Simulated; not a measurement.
HgClI as a Janus 1T monolayer, relaxed with r2SCAN. The sheet's in-plane cell has a = 4.160 Å, b = 4.160 Å (γ = 120.0°), and its outermost atoms lie 3.15 Å apart along the normal. Hg is surrounded by 3 Cl at 2.76 Å and 3 I at 2.99 Å; Cl is surrounded by 3 Hg at 2.76 Å; I is surrounded by 3 Hg at 2.99 Å.

```
Hg Cl I
1.0
     4.15955    0.00000    0.00000
    -2.07977    3.60227    0.00000
     0.00000    0.00000   29.83338
Hg Cl I
1 1 1
Direct
  0.00000 0.00000 0.30625
  0.33333 0.66667 0.35218
  0.66667 0.33333 0.24659
```
The sheet repeats along a and b alone.

3 runs of the program on this cell differ in the functional (and in the settings that go with it). Levels are in eV from each run's valence top; v1 is the last filled band, c1 the first empty one.

Run A, mean stress 0.0 N/m (compression positive):
```
point     v4     v3     v2     v1    c1    c2
    Γ  -1.66  -1.52   0.00   0.00  1.98  5.26
    M  -2.31  -2.10  -0.74  -0.40  1.95  5.81
    K  -2.63  -2.47  -1.16  -0.64  2.45  6.73
```

Run B, mean stress -0.2 N/m (compression positive):
```
point     v4     v3     v2     v1    c1    c2
    Γ  -1.88  -1.70   0.00   0.00  3.22  6.27
    M  -2.57  -2.36  -0.85  -0.46  3.27  6.89
    K  -2.96  -2.69  -1.35  -0.73  3.83  7.85
```

Run C, mean stress +0.7 N/m (compression positive):
```
point     v4     v3     v2     v1    c1    c2
    Γ  -1.58  -1.46   0.00   0.00  1.61  4.66
    M  -2.23  -2.03  -0.71  -0.38  1.66  5.25
    K  -2.55  -2.42  -1.12  -0.62  2.15  6.15
```

**Question.** Match the runs to PBE, r2SCAN, PBE0.

**Answer.** A is r2SCAN, B is PBE0, C is PBE. In order of the gap: PBE 1.61, r2SCAN 1.95, PBE0 3.22 eV.

All values are calculated for a non-magnetic cell, which may be hypothetical.

Spin-orbit coupling is left out; in compounds of Pb, Bi, Tl or Hg it can lower a gap by up to about 1 eV, split its edges or invert the bands.

The stress of a hybrid is loosely converged in these runs.

The meshes of the hybrids are coarse, so their gaps aren't converged to the digits shown.

For some runs the program warns that the potential is rough where the density is thin, which bears on empty states near the vacuum.

Wall times with 3 atoms in the input: PBE band structure, 11 s; r2SCAN single point, 20 s; r2SCAN relaxation, 36 s; PBE relaxation, 50 s; PBE0 single point, 3.1 min. They ran on 4 threads of Arm Neoverse V2. Launch command: `dft run input.yaml --threads 4 --pin off --max-ram 5529MiB --backend cpu --events-out ev --progress --plain --runs-dir out`. This isn't a like-for-like benchmark. The hosts were shared, and the program was a development build.
